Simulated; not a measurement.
# VF2, a known structure type with other elements, at an estimated volume

```
V F
1.0
     4.88116    0.00000    0.00000
     0.00000    4.88116    0.00000
     0.00000    0.00000    3.20864
V F
2 4
Direct
  0.00000 0.00000 0.00000
  0.50000 0.50000 0.50000
  0.30400 0.30400 0.00000
  0.69600 0.69600 0.00000
  0.80400 0.19600 0.50000
  0.19600 0.80400 0.50000
```

The numbers come from plane-wave PAW DFT: PBE, with U_eff = 6.99 eV on V d (all-electron-ortho-atomic projectors), spin-orbit coupling, 420 eV, 4×4×6 Γ-centred k points, fermi-dirac occupations (width 0.0164 eV). Nothing was relaxed.

The state carries no moments; the state need not be the lowest.

Q: What does the stress say?

A: The pressure is 4.6 GPa (compression positive), so with the atoms held at these fractions the cell would first expand. The principal stresses 2.4, 4.6, 6.8 GPa differ, so its shape would change too.

Q: Which element gives electrons and which takes them?

A: Bader charges in e: V +1.63 to +1.67, F -0.82. In the mean V gives up most and F takes most.

Q: Where is the largest force?

A: The largest is on F5 (and as large on other atoms): 0.44 eV/Å, components (-0.31, 0.31, 0.00). It makes 0° with the line to a nearest neighbour, V2 at 2.10 Å, pointing towards it.

Q: What happens at the Fermi level?

A: It is a metal, with about 6.1 states/eV a cell as the mean within 0.25 eV of the Fermi level, mostly V d (94 %).

Origin: a known structure type with other elements, at an estimated volume, so it need not be a known compound. Caveats: the state breaks the symmetry of the cell; started without moments under time reversal, so no moment could form; the k mesh is coarse if the cell is a metal.

Timing: the run behind this (6 atoms in its input) took 2.9 min on 2 threads (processor not recorded). The program was a development build.
